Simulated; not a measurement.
## Energy ranking of NaP3 structures

Method: DFT PBE, scalar-relativistic, plane waves, PAW. Settings: cutoff 420 eV, Γ-centred meshes spaced at most about 0.3 Å⁻¹, and about 0.25 Å⁻¹ or finer for metals (2π included), Gaussian smearing. No spin polarisation.

Energies over the elements count from the elements' standard structures at the same level, with no fitted energy shifts. The references include black phosphorus.

These are static total energies at zero pressure. The comparison covers the computed candidates alone. The reference form of P is held partly by dispersion forces, which this level lacks.

Invented guesses were relaxed alike, and ends that match in structure were merged. ΔE counts from the first row. Coordination counts P atoms around Na (those within 1.25 times the shortest such distance or 1.15 times the sum of covalent radii; a plus sign parts nearer from farther groups). The ends were matched against large subsets of the Crystallography Open Database and the Materials Project, so a missing match doesn't prove that a structure is unreported.

```tsv
#	reached from	type and space group	atoms	Å³/atom	coordination	ΔE (meV/atom)	gap on mesh (eV)	in databases
1	Na between sheets of the Sn type, stage 1	P-31m (No. 162)	8	22.5	Na 6	0	0.00	no match
2	AlF3 type (R-3c)	R-3c (No. 167)	8	24.5	Na 6	249	0.00	no match
3	BiF3 (D0_3) type (Fm-3m)	BiF3 (D0_3), Fm-3m (No. 225)	4	16.8	Na 8+6	657	0.00	no match
4	anti-Na3As type (P6_3/mmc)	anti-Na3As, P6_3/mmc (No. 194)	8	18.9	Na 11	692	0.00	no match
```

The lowest: Space group P-31m (No. 162), trigonal, a = 5.961 Å, c = 5.849 Å. Na is surrounded by 6 P at 3.07 Å and 3 Na at 3.44 Å; around P lie 1 P at 2.20 Å, 2 P at 2.33 Å and 2 Na at 3.07 Å. Its energy over the elements is −0.12 eV/atom. It lies below the elements, which doesn't yet make it stable against other compounds or structures. An observed structure of this formula, if there is one, may be missing.

```yaml
crystal:
  lattice:
    - [5.96120, 0.00000, 0.00000]
    - [-2.98060, 5.16255, 0.00000]
    - [0.00000, 0.00000, 5.84938]
  atoms:
    - { symbol: Na, position: [0.66667, 0.33333, 0.50000] }
    - { symbol: Na, position: [0.33333, 0.66667, 0.50000] }
    - { symbol: P, position: [0.65801, 0.65801, 0.09659] }
    - { symbol: P, position: [0.34199, 0.00000, 0.09659] }
    - { symbol: P, position: [0.00000, 0.34199, 0.09659] }
    - { symbol: P, position: [0.00000, 0.65801, 0.90341] }
    - { symbol: P, position: [0.65801, 0.00000, 0.90341] }
    - { symbol: P, position: [0.34199, 0.34199, 0.90341] }
```

The second: Space group R-3c (No. 167), trigonal, a = 6.211 Å, c = 17.623 Å. Around Na lie 6 P at 2.97 Å; around P lie 2 P at 2.15 Å and 2 Na at 2.97 Å. Counting P atoms around Na, the first and the second both have Na 6. The first holds P–P nets (shortest 2.20 Å); the second holds P–P units of three or more atoms (shortest 2.15 Å). Shaken at random and relaxed again, row 1 came back. Cells without such a test can be saddle points. Some structure types and database cells were kept out of the candidates from the start, so a known form may be missing.
